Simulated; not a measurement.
# ScHg3: a short molecular-dynamics run

What does ScHg3 do over 40 steps of 1 fs under a Langevin thermostat and barostat at 300 K and 1 GPa? The cell is a randomly packed cell of 16 atoms, taken as it stands, without a relaxation.

Program: an electronic-structure code. Level of theory: DFT PBE, plane waves, PAW, scalar-relativistic, no spin polarisation. These are calculated values, not measurements.

**1. The structure to begin with**

The cell holds 16 atoms (Hg12Sc4): a = 7.230 Å, b = 7.229 Å, c = 7.664 Å, α = 85.82°, β = 100.45°, γ = 76.01°.

Structure file:

```cif
data_structure
_symmetry_space_group_name_H-M 'P 1'
_symmetry_Int_Tables_number 1
_cell_length_a 7.2299
_cell_length_b 7.2287
_cell_length_c 7.6637
_cell_angle_alpha 85.821
_cell_angle_beta 100.445
_cell_angle_gamma 76.013
_cell_volume 379.34
loop_
_atom_site_label
_atom_site_type_symbol
_atom_site_fract_x
_atom_site_fract_y
_atom_site_fract_z
_atom_site_occupancy
Hg1 Hg 0.70806 0.31494 0.19660 1
Hg2 Hg 0.84769 0.46056 0.92116 1
Hg3 Hg 0.23684 0.24061 0.17083 1
Hg4 Hg 0.67026 0.55755 0.45621 1
Hg5 Hg 0.97263 0.53357 0.26505 1
Hg6 Hg 0.39088 0.92162 0.42052 1
Hg7 Hg 0.08329 0.92076 0.08269 1
Hg8 Hg 0.13467 0.18393 0.82297 1
Hg9 Hg 0.75827 0.16292 0.74751 1
Hg10 Hg 0.69698 0.80661 0.71227 1
Hg11 Hg 0.03053 0.18427 0.46501 1
Hg12 Hg 0.51873 0.11331 0.97540 1
Sc1 Sc 0.36461 0.36340 0.52894 1
Sc2 Sc 0.13349 0.64060 0.77861 1
Sc3 Sc 0.79215 0.91278 0.35910 1
Sc4 Sc 0.49283 0.71574 0.06246 1
```

**2. Dynamics**

input.yaml reads:

```yaml
crystal:
  lattice:
    - [7.153936, 1.030428, -0.175717]
    - [0.734408, 7.189295, 0.168754]
    - [-1.293448, 0.516764, 7.536045]
  atoms:
    - { symbol: Hg, position: [0.708056, 0.314944, 0.1966] }
    - { symbol: Hg, position: [0.847694, 0.460559, 0.921159] }
    - { symbol: Hg, position: [0.236842, 0.240612, 0.170828] }
    - { symbol: Hg, position: [0.670261, 0.557553, 0.456209] }
    - { symbol: Hg, position: [0.972632, 0.533566, 0.265055] }
    - { symbol: Hg, position: [0.390878, 0.921622, 0.420525] }
    - { symbol: Hg, position: [0.083293, 0.920765, 0.082686] }
    - { symbol: Hg, position: [0.134671, 0.183926, 0.82297] }
    - { symbol: Hg, position: [0.758274, 0.162921, 0.747508] }
    - { symbol: Hg, position: [0.69698, 0.80661, 0.712267] }
    - { symbol: Hg, position: [0.030525, 0.184268, 0.465005] }
    - { symbol: Hg, position: [0.518735, 0.113311, 0.975395] }
    - { symbol: Sc, position: [0.364609, 0.363402, 0.528941] }
    - { symbol: Sc, position: [0.133492, 0.640596, 0.778614] }
    - { symbol: Sc, position: [0.792153, 0.912778, 0.359103] }
    - { symbol: Sc, position: [0.492825, 0.715739, 0.062465] }
kpoints:
  mp_grid: { grid: [2, 2, 2] }
magnetization:
  spin_polarized: false
scf:
  occupations: { method: cold, width: 0.15 }
hamiltonian:
  pseudopotentials: { kind: paw }
  xc: pbe
basis:
  ecutwfc: 420
md:
  timestep: 1.0
  n_steps: 40
  ensemble: npt_langevin
  temperature: 300.0
  initial_velocities: maxwell_boltzmann
  seed: 376688
  pressure: 1.0
```

On the command line:

```console
$ dft run input.yaml --threads 2 --pin off --max-ram 2560MiB --backend cpu --events-out ev --progress --plain --runs-dir out
```

Output, cut to the lines that bear on the results:

```text
Warning: md: disabling space-group detection — thermal motion breaks the input geometry's symmetry, so no spatial operation reduces the k-mesh or symmetrises the density; time reversal is kept, so that k and −k are solved as one point where they differ and the mesh holds both, and exact [...]
Warning: RAYON_NUM_THREADS=2 ignored (pool sized by the plan → 2); use --threads N
[...]
Pseudopotentials: kind: paw
Pseudopotential: Hg, paw, valence charge 20, recommended cutoff 420 eV (normal), Hg.paw
Pseudopotential: Sc, paw, valence charge 11, recommended cutoff 420 eV (normal), Sc.paw
Functional definition: PBE
[...]
Crystal: 16 atoms, lattice volume = 379.340 Å³
Basis set: ecut = 420 eV (smoothed over ±3.0 %; plane waves to 437.0 eV, density to 1747.9 eV), 7855 PW (Γ), exchange–correlation on 100×100×108 points (8 copies of the dense FFT grid, shifted against one another)
Bands: 171, of which v1, the nominal top of the filled ones, is band 142 counted from 1 (141 counted from 0)
Symmetry: 1 space group operations
k-points: 8
[...]
SCF iter   1: F=—  HF=-174300.413676 eV  |F-HF|=—  |Δ(HF+E_count)|=         —  Δρ=4.13e-3  dr2=1.35e-1  ethr=1.77e-3  ⟨swp⟩=5.5  Hψ=4322  notcnv=0
[...]
md step     0: t =     0.00 fs  T =   281.2 K  F+E_penalty+E_count = -174300.41286287 eV  E_kin = 0.581670 eV  conserved = -174297.61706144 eV  P_inst = 9.2054 GPa  V = 379.3396 Å³  selection 1  (10 SCF iters)
[...]
md step     3: t =     3.00 fs  T =   275.1 K  F+E_penalty+E_count = -174300.53699403 eV  E_kin = 0.569034 eV  conserved = -174297.61752418 eV  P_inst = 8.6268 GPa  V = 381.8682 Å³  selection 1  (8 SCF iters)
md step     4: t =     4.00 fs  T =   278.6 K  F+E_penalty+E_count = -174300.63717376 eV  E_kin = 0.576179 eV  conserved = -174297.61790696 eV  P_inst = 8.1759 GPa  V = 383.8911 Å³  selection 1  (8 SCF iters)
```

**3. The log goes on**

The log, continued, cut to the lines that bear on the results:

```text
md step     5: t =     5.00 fs  T =   283.1 K  F+E_penalty+E_count = -174300.75708621 eV  E_kin = 0.585566 eV  conserved = -174297.61821998 eV  P_inst = 7.6272 GPa  V = 386.4333 Å³  selection 1  (7 SCF iters)
[...]
md step    14: t =    14.00 fs  T =   238.5 K  F+E_penalty+E_count = -174301.74925671 eV  E_kin = 0.493298 eV  conserved = -174297.61982181 eV  P_inst = 1.3813 GPa  V = 425.1677 Å³  selection 3  (11 SCF iters)
[...]
md step    23: t =    23.00 fs  T =   298.6 K  F+E_penalty+E_count = -174301.55941552 eV  E_kin = 0.617519 eV  conserved = -174297.61835953 eV  P_inst = -2.3098 GPa  V = 469.9827 Å³  selection 4  (9 SCF iters)
[...]
md step    32: t =    32.00 fs  T =   255.4 K  F+E_penalty+E_count = -174301.31577506 eV  E_kin = 0.528234 eV  conserved = -174297.61761054 eV  P_inst = -3.1828 GPa  V = 487.3163 Å³  selection 4  (5 SCF iters)
[...]
  atom   5  Hg     0.34266382     1.07332984     0.45934146
  atom   6  Hg    -0.08745176     0.10546332    -0.15528589
  atom   7  Hg    -0.14883050    -0.78750544     0.11913965
  atom   8  Hg     0.13328379     0.20498917    -1.04112654
[...]
--- Stress (GPa, compression-positive) ---
       -2.646437       0.413515       0.302218
        0.413515      -3.253939       0.368485
        0.302218       0.368485      -1.851160
  P = ⅓ Tr σ = -2.5838 GPa (-25.838 kbar)
--- MD trajectory: 40 steps, t = 0.0 → 40.0 fs ---
  final state: T = 271.0 K   F+E_penalty+E_count = -174301.68220442 eV   E_kin = 0.560442 eV
  conserved energy: peak-to-peak 1.742e-3 eV (1.089e-4 eV/atom) at the most on one of 4 selections of grids, which stood over 7.0 fs
  cell: V = 471.5343 Å³ at the end; means of 41 rows, the approach among them: V = 443.8308 Å³, P_inst = 0.7483 GPa
  mean static stress (GPa): xx 0.4606  yy -0.1518  zz 1.5285  yz 0.5672  xz 0.4732  xy 0.5469
  the result is of one more SCF, on plane waves selected at the last cell: its energy does not rank with the rows'
```

It took 37 min on 2 threads of an Arm CPU, shared host; peak memory 1.7 GiB.

**4. The trajectory**

One step in 2; energies are changes from step 0; msd is the mean square displacement from the start, the centre of mass held:

```tsv
time (fs)	T (K)	potential energy change (meV/atom)	conserved energy change (meV/atom)	volume (Å³/atom)	pressure (GPa)	msd Sc (Å²)	msd Hg (Å²)
0.0	281	0.0	0.00	23.71	9.2	0.000	0.000
2.0	286	-3.3	-0.01	23.78	9.0	0.000	0.000
4.0	279	-14.0	-0.05	23.99	8.2	0.000	0.000
6.0	295	-29.6	-0.09	24.34	7.0	0.001	0.000
8.0	271	-46.5	-0.14	24.78	5.6	0.001	0.000
10.0	255	-62.8	-0.17	25.32	4.1	0.002	0.000
12.0	254	-75.6	-0.18	25.93	2.7	0.003	0.000
14.0	239	-83.5	-0.17	26.57	1.4	0.004	0.001
16.0	248	-86.7	-0.17	27.24	0.2	0.006	0.001
18.0	273	-85.6	-0.14	27.91	-0.7	0.007	0.001
20.0	281	-81.2	-0.12	28.55	-1.5	0.009	0.001
22.0	306	-75.0	-0.09	29.12	-2.1	0.011	0.001
24.0	297	-68.4	-0.07	29.60	-2.5	0.013	0.001
26.0	305	-62.7	-0.05	29.98	-2.8	0.015	0.002
28.0	275	-58.4	-0.04	30.26	-3.0	0.017	0.002
30.0	257	-56.2	-0.04	30.42	-3.2	0.019	0.002
32.0	255	-56.4	-0.03	30.46	-3.2	0.021	0.002
34.0	247	-58.8	-0.04	30.39	-3.1	0.022	0.003
36.0	259	-63.7	-0.04	30.21	-3.0	0.024	0.003
38.0	278	-70.8	-0.06	29.89	-2.8	0.026	0.003
40.0	271	-79.3	-0.07	29.47	-2.5	0.028	0.004
```

time (fs), T (K) and a bar:
```
      0.0        281 ###################
      2.0        286 ######################
      3.0        275 #################
      5.0        283 ####################
      7.0        287 ######################
      9.0        262 ###########
     10.0        255 ########
     12.0        254 #######
     14.0        239 
     16.0        248 ####
     17.0        252 ######
     19.0        274 ################
     21.0        296 ##########################
     23.0        299 ###########################
     24.0        297 ##########################
     26.0        305 ##############################
     28.0        275 #################
     30.0        257 #########
     31.0        244 ###
     33.0        238 
     35.0        254 #######
     37.0        260 ##########
     38.0        278 ##################
     40.0        271 ###############
```

Pair distribution over the second half of the run:

```tsv
r (Å)	g Hg–Hg	g Hg–Sc	g Sc–Sc
0.68	0.00	0.00	0.00
0.84	0.00	0.00	0.00
1.00	0.00	0.00	0.00
1.16	0.00	0.00	0.00
1.32	0.00	0.00	0.00
1.48	0.00	0.00	0.00
1.64	0.00	0.00	0.00
1.80	0.00	0.00	0.00
1.96	0.00	0.00	0.00
2.12	0.00	0.00	0.00
2.28	0.00	0.00	0.00
2.44	0.00	0.00	0.00
2.60	0.00	0.00	0.00
2.76	0.33	0.00	0.00
2.92	5.49	0.00	0.00
3.08	4.52	2.55	0.00
3.24	0.67	4.19	0.00
3.40	0.88	2.28	2.06
3.56	1.39	1.83	2.59
```

First peaks of g(r) (not always the tallest), and, where a minimum follows, the mean number of second-named atoms round a first-named one up to the next minimum:

```tsv
pair	peak (Å)	height	minimum (Å)	neighbours
Hg–Hg	3.00	7.4	3.24	4.5
Hg–Sc	3.16	4.9	-	-
```

**5. Positions and forces**

Positions (Å) and forces (eV/Å):

```xyz
16
Lattice="7.237 1.042 -0.178 0.743 7.273 0.171 -1.308 0.523 7.623" Properties=species:S:1:pos:R:3:forces:R:3 pbc="T T T" time_fs=7.0 T=287 dE=-0.6080
Hg    5.102    3.131    1.419   -1.257   -0.893   -0.158
Hg    5.277    4.712    6.968   -0.518    0.907   -0.545
Hg    1.663    2.087    1.293    0.951    1.192    0.713
Hg    4.666    4.994    3.452   -0.585   -0.566    0.290
Hg    7.101    5.033    1.946    1.004    2.703    0.587
Hg    2.957    7.331    3.301   -0.406   -0.253    0.104
Hg    1.171    6.830    0.759   -0.659   -1.578    0.302
Hg    0.037    1.910    6.296    1.034    0.215   -1.554
Hg    4.624    2.376    5.591   -0.341   -0.053   -1.144
Hg    4.719    6.965    5.438    0.134    0.249    0.731
Hg   -0.247    1.603    3.570    0.007   -1.161    0.770
Hg    2.559    1.882    7.356    0.602   -0.762    0.023
Sc    2.252    3.309    4.026    0.080   -0.266   -0.105
Sc    0.424    5.176    6.044   -0.516   -0.010    0.042
Sc    5.922    7.644    2.763    0.114    0.163   -0.123
Sc    3.992    5.766    0.501    0.357    0.114    0.066
16
Lattice="7.401 1.066 -0.182 0.760 7.437 0.175 -1.338 0.535 7.796" Properties=species:S:1:pos:R:3:forces:R:3 pbc="T T T" time_fs=13.0 T=259 dE=-1.2825
Hg    5.217    3.200    1.445   -0.922   -0.652   -0.077
Hg    5.397    4.819    7.138   -0.413    0.760   -0.415
Hg    1.700    2.135    1.316    0.724    0.954    0.711
Hg    4.771    5.110    3.529   -0.466   -0.456    0.103
Hg    7.272    5.153    1.999    0.716    2.060    0.538
Hg    3.015    7.497    3.384   -0.237   -0.111    0.022
Hg    1.191    6.984    0.766   -0.458   -1.264    0.231
Hg    0.039    1.955    6.448    0.708    0.223   -1.329
Hg    4.726    2.436    5.714   -0.277    0.002   -0.896
Hg    4.831    7.124    5.560    0.236    0.158    0.544
Hg   -0.251    1.629    3.653   -0.019   -0.842    0.576
Hg    2.613    1.930    7.515    0.509   -0.649    0.077
Sc    2.330    3.387    4.109   -0.054   -0.329   -0.136
Sc    0.432    5.267    6.203   -0.542   -0.074    0.060
Sc    6.032    7.815    2.834    0.081    0.128   -0.131
Sc    4.063    5.913    0.510    0.414    0.092    0.122
16
Lattice="7.611 1.096 -0.187 0.781 7.649 0.180 -1.376 0.550 8.018" Properties=species:S:1:pos:R:3:forces:R:3 pbc="T T T" time_fs=20.0 T=281 dE=-1.2986
Hg    5.363    3.289    1.484   -0.618   -0.443   -0.048
Hg    5.549    4.958    7.353   -0.287    0.607   -0.258
Hg    1.755    2.198    1.348    0.497    0.742    0.666
Hg    4.906    5.257    3.628   -0.386   -0.325   -0.044
Hg    7.489    5.311    2.069    0.469    1.446    0.467
Hg    3.093    7.713    3.491   -0.068    0.012   -0.064
Hg    1.221    7.180    0.778   -0.242   -0.953    0.150
Hg    0.043    2.016    6.646    0.417    0.231   -1.047
Hg    4.860    2.509    5.875   -0.233    0.054   -0.681
Hg    4.972    7.328    5.717    0.319    0.073    0.359
Hg   -0.259    1.666    3.758   -0.020   -0.560    0.393
Hg    2.686    1.988    7.719    0.395   -0.557    0.133
Sc    2.430    3.481    4.220   -0.135   -0.349   -0.146
Sc    0.440    5.387    6.410   -0.527   -0.133    0.086
Sc    6.178    8.040    2.932    0.007    0.054   -0.119
Sc    4.160    6.097    0.519    0.411    0.102    0.153
16
Lattice="7.749 1.116 -0.190 0.796 7.788 0.183 -1.401 0.560 8.163" Properties=species:S:1:pos:R:3:forces:R:3 pbc="T T T" time_fs=27.0 T=300 dE=-0.9658
Hg    5.460    3.344    1.507   -0.468   -0.332   -0.031
Hg    5.646    5.051    7.498   -0.216    0.519   -0.178
Hg    1.798    2.241    1.369    0.375    0.644    0.660
Hg    4.990    5.355    3.693   -0.340   -0.259   -0.123
Hg    7.636    5.424    2.118    0.342    1.114    0.434
Hg    3.145    7.857    3.569    0.014    0.076   -0.115
Hg    1.239    7.303    0.786   -0.123   -0.786    0.103
Hg    0.050    2.061    6.781    0.240    0.226   -0.908
Hg    4.949    2.557    5.976   -0.204    0.088   -0.575
Hg    5.068    7.462    5.823    0.352    0.036    0.264
Hg   -0.266    1.684    3.828   -0.012   -0.416    0.296
Hg    2.734    2.022    7.848    0.356   -0.517    0.156
Sc    2.504    3.543    4.294   -0.164   -0.347   -0.146
Sc    0.437    5.454    6.561   -0.489   -0.161    0.107
Sc    6.264    8.194    2.996   -0.047    0.009   -0.100
Sc    4.223    6.220    0.524    0.382    0.109    0.157
16
Lattice="7.775 1.120 -0.191 0.798 7.813 0.183 -1.406 0.562 8.190" Properties=species:S:1:pos:R:3:forces:R:3 pbc="T T T" time_fs=33.0 T=238 dE=-0.9181
Hg    5.476    3.349    1.513   -0.428   -0.297   -0.027
Hg    5.660    5.073    7.532   -0.205    0.494   -0.159
Hg    1.816    2.254    1.374    0.335    0.631    0.682
Hg    5.000    5.370    3.702   -0.318   -0.241   -0.138
Hg    7.667    5.455    2.133    0.313    1.015    0.428
Hg    3.155    7.886    3.593    0.015    0.098   -0.139
Hg    1.243    7.320    0.790   -0.099   -0.743    0.093
Hg    0.053    2.074    6.813    0.177    0.220   -0.891
Hg    4.966    2.570    5.991   -0.182    0.099   -0.547
Hg    5.090    7.490    5.842    0.367    0.022    0.251
Hg   -0.271    1.679    3.843   -0.004   -0.376    0.266
Hg    2.742    2.029    7.866    0.373   -0.512    0.154
Sc    2.536    3.551    4.309   -0.188   -0.353   -0.153
Sc    0.432    5.453    6.605   -0.476   -0.167    0.112
Sc    6.264    8.224    3.006   -0.056    0.007   -0.094
Sc    4.225    6.252    0.528    0.378    0.103    0.160
16
Lattice="7.692 1.108 -0.189 0.790 7.730 0.181 -1.391 0.556 8.103" Properties=species:S:1:pos:R:3:forces:R:3 pbc="T T T" time_fs=40.0 T=271 dE=-1.2693
Hg    5.411    3.306    1.499   -0.471   -0.306   -0.017
Hg    5.592    5.026    7.461   -0.256    0.506   -0.191
Hg    1.807    2.242    1.362    0.353    0.689    0.782
Hg    4.939    5.309    3.659   -0.279   -0.275   -0.125
Hg    7.594    5.414    2.117    0.343    1.073    0.459
Hg    3.124    7.800    3.566   -0.087    0.105   -0.155
Hg    1.227    7.232    0.782   -0.149   -0.788    0.119
Hg    0.059    2.060    6.749    0.133    0.205   -1.041
Hg    4.911    2.552    5.919   -0.123    0.100   -0.572
Hg    5.044    7.411    5.776    0.378    0.032    0.330
Hg   -0.272    1.654    3.805    0.010   -0.397    0.293
Hg    2.712    2.005    7.774    0.477   -0.538    0.149
Sc    2.533    3.510    4.254   -0.261   -0.380   -0.173
Sc    0.414    5.379    6.555   -0.477   -0.155    0.087
Sc    6.171    8.134    2.971   -0.002    0.053   -0.113
Sc    4.168    6.193    0.533    0.411    0.073    0.168
```

**6. Summary of results**

| quantity | value |
| --- | --- |
| length | 40 steps of 1 fs |
| temperature, first and last step | 281 and 271 K |
| temperature, second half | mean 273 K, from 238 to 306 K |
| potential energy, second half | -66 meV/atom from the start |
| largest change of the conserved energy | 0.18 meV/atom |
| volume, first and last step | 23.71 and 29.47 Å³/atom |
| mean square displacement, second half | Sc 0.019, Hg 0.002 Å² |

**Reading.** Against a set 300 K the second half averages 273 K with a spread of 21 K (in equilibrium 16 atoms would scatter by about 61 K, over a far longer run). The conserved energy strays from its start by at most 0.18 meV/atom, 0.5 % of the mean kinetic energy, which is good for a step of 1 fs. Over the second half Sc atoms stand 0.1 Å (root mean square) from where they began, and the farthest move is 0.2 Å. The volume changes by +24.3 % from first to last step, and is still moving at the end, so it is no equilibrium value. 40 fs on 16 atoms is far too short and small for converged averages. The k-mesh is coarse.
